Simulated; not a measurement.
This In3GaN4 structure is the end of a relaxation. The cell was found from a structure generator's guess, not taken from experiment.

These are results of an electronic-structure code, DFT PBE, scalar-relativistic, plane waves, PAW, not measurements. Cutoff 420 eV, Γ-centred mesh, Gaussian smearing, no spin polarisation.

```
CELL_PARAMETERS angstrom
3.33431 -4.50058 0.00000
3.33431 4.50058 0.00000
0.00000 0.00000 3.38095
ATOMIC_POSITIONS crystal
In 0.50000 0.50000 0.02930
In 0.50000 0.00000 0.48207
In 0.00000 0.50000 0.48207
Ga 0.00000 0.00000 0.86742
N 0.78033 0.21967 0.00702
N 0.73265 0.73265 0.56264
N 0.26735 0.26735 0.56264
N 0.21967 0.78033 0.00702
```

The zero of energy is the elements' standard structures at the same level (N₂ as a molecule); no fitted shifts are applied.

Task: Find its symmetry and describe it.

Result: Cmm2 (No. 35), with In and Ga ordered on rock salt sites. Conventional cell: a = 6.669 Å, b = 9.001 Å, c = 3.381 Å. In on a site of symmetry mm2 has 2 N at 2.21 Å, 2 N at 2.38 Å and 2 N at 2.52 Å; around In on a site of symmetry 2 lie 6 N at 2.27–2.45 Å; around Ga lie 4 N at 2.03–2.06 Å; N on its first site is surrounded by 1 Ga at 2.03 Å and 5 In at 2.33–2.52 Å; 1 more site not described.

Task: What is its formation energy per atom?

Result: +0.288 eV/atom. The separate elements lie lower, so it is unstable against them.

Task: Is it a metal?

Result: No, the gap on the 8×8×10 mesh is 0.09 eV.

The last run used an 8×8×10 mesh (in the run's order of axes) for its 8-atom cell and Gaussian smearing of 0.01 eV. Kohn–Sham gaps at this level usually fall short of measured ones. Small gaps are read on the mesh alone, and bands can cross between its points. This cell was reached by moving the atoms of another relaxed cell at random and relaxing again, last within the group found; it had no such test of its own. Another cell of In3GaN4 relaxed alike, in P-4m2, lies 266 meV/atom lower, so this cell isn't the stable form at this level.

Wall-clock times with 8 atoms in the input, where recorded: PBE single point, 5.3 s; PBE cell relaxation (2 runs), 89 s to 1.9 min each. They ran on one thread of Intel Xeon 6975P-C (Granite Rapids). Launch command: `dft run input.yaml --threads 1 --pin off --max-ram 2560MiB --backend cpu --events-out ev --progress --plain --runs-dir out`. The times give a sense of scale, and aren't a controlled comparison. The hosts were shared, and the program was a development build.
